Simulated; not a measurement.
Theory: DFT PBE, scalar-relativistic, plane waves, PAW. Settings: cutoff 420 eV, Γ-centred meshes spaced at most about 0.3 Å⁻¹, and about 0.25 Å⁻¹ or finer for metals (2π included), Gaussian smearing. No spin polarisation.

These are static total energies at zero pressure.

Compare these two cells of Sc4S3, each relaxed at this level.

A.

```
CELL_PARAMETERS angstrom
-2.56853 2.56853 5.15817
2.56853 -2.56853 5.15817
2.56853 2.56853 -5.15817
ATOMIC_POSITIONS crystal
Sc 0.25824 0.25824 0.00000
Sc 0.50000 0.00000 0.50000
Sc 0.00000 0.50000 0.50000
Sc 0.74176 0.74176 0.00000
S 0.75000 0.25000 0.50000
S 0.25000 0.75000 0.50000
S 0.50000 0.50000 0.00000
```

B.

```
CELL_PARAMETERS angstrom
1.81127 1.04573 11.75824
-1.81127 1.04573 11.75824
0.00000 -2.09147 11.75824
ATOMIC_POSITIONS crystal
Sc 0.12978 0.12978 0.12978
Sc 0.71193 0.71193 0.71193
Sc 0.87022 0.87022 0.87022
Sc 0.28807 0.28807 0.28807
S 0.42072 0.42072 0.42072
S 0.00000 0.00000 0.00000
S 0.57929 0.57929 0.57929
```

Question: Which would you expect to be lower, and how large is the difference?

Answer: B is lower, by 29 meV/atom. A has space group I4/mmm (No. 139), 19.4 Å³/atom and no gap on its mesh; B has space group R-3m (No. 166), 19.1 Å³/atom and no gap. Counting S atoms around Sc (those within 1.25 times the shortest such distance or 1.15 times the sum of covalent radii, 1.27 where that leaves under three; a slash parts the counts of unlike sites), A has Sc 4/5 and B has Sc 3/6. Both come from invented guesses.

For metals, differences of a few meV/atom aren't resolved. Cells relaxed within their symmetry can be saddle points.
